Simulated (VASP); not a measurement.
## From VASP inputs to the unnamed code: AlAs (zincblende)

INCAR

```
LCHARG = .FALSE.
SIGMA = 0.01
IBRION = -1
LWAVE = .FALSE.
ISTART = 1
ALGO = Normal
NBANDS = 11
ISIF = 2
AEXX = 0.25
LASPH = .TRUE.
HFRCUT = -1
ENCUT = 520
EDIFF = 1E-7
PRECFOCK = Fast
GGA = PE
NSW = 0
NELM = 120
ISMEAR = 0
PREC = Accurate
LREAL = .FALSE.
LHFCALC = .TRUE.
```

The run starts from the orbitals of a PBE run on the same cell and mesh.

KPOINTS

```
KPOINTS created by Atomic Simulation Environment
0
Gamma
6 6 6
0 0 0
```

KPOINTS_OPT

```
special points
6
Reciprocal
0.0000000000 0.0000000000 0.0000000000 1
0.5000000000 0.0000000000 0.5000000000 1
0.5000000000 0.2500000000 0.7500000000 1
0.3750000000 0.3750000000 0.7500000000 1
0.5000000000 0.5000000000 0.5000000000 1
0.6250000000 0.2500000000 0.6250000000 1
```

POSCAR

```
Al As
 1.0000000000000000
    -0.0000000000000000    2.8389246377092618    2.8389246377092618
     2.8389246377092618    0.0000000000000000    2.8389246377092618
     2.8389246377092618    2.8389246377092618    0.0000000000000000
 Al  As
   1   1
Cartesian
  0.0000000000000000  0.0000000000000000  0.0000000000000000
  1.4194623188546309  1.4194623188546309  1.4194623188546309
```

VASP ran with the recommended PBE PAW datasets (8 valence electrons in the cell).

Write an unnamed-code input for this cell and level of theory.



```yaml
crystal:
  lattice:
    - [0.0, 2.8389246377, 2.8389246377]
    - [2.8389246377, 0.0, 2.8389246377]
    - [2.8389246377, 2.8389246377, 0.0]
  atoms:
    - { symbol: Al, position: [0.0, 0.0, 0.0] }
    - { symbol: As, position: [0.25, 0.25, 0.25] }
kpoints:
  mp_grid: { grid: [6, 6, 6] }
  band_path:
    path:
      - [0.0, 0.0, 0.0]
      - [0.5, 0.0, 0.5]
      - [0.5, 0.25, 0.75]
      - [0.375, 0.375, 0.75]
      - [0.5, 0.5, 0.5]
      - [0.625, 0.25, 0.625]
    npoints: 1
hamiltonian:
  xc: pbe0
scf:
  occupations: { method: fixed }
  n_extra_bands: 4
output:
  forces: true
  stress: true
  eigenvalues: true
```

Other inputs would serve too.

```tsv
	VASP	unnamed code
gap between bands v and c	2.76 eV	2.75 eV
least direct gap	3.50 eV	3.51 eV
pressure	-0.1 GPa	0.1 GPa
```

The two codes use different PAW datasets and cutoffs. VASP's cell holds 8 valence electrons and the unnamed code's 18. The unnamed code's stress includes a Pulay correction; VASP's doesn't.
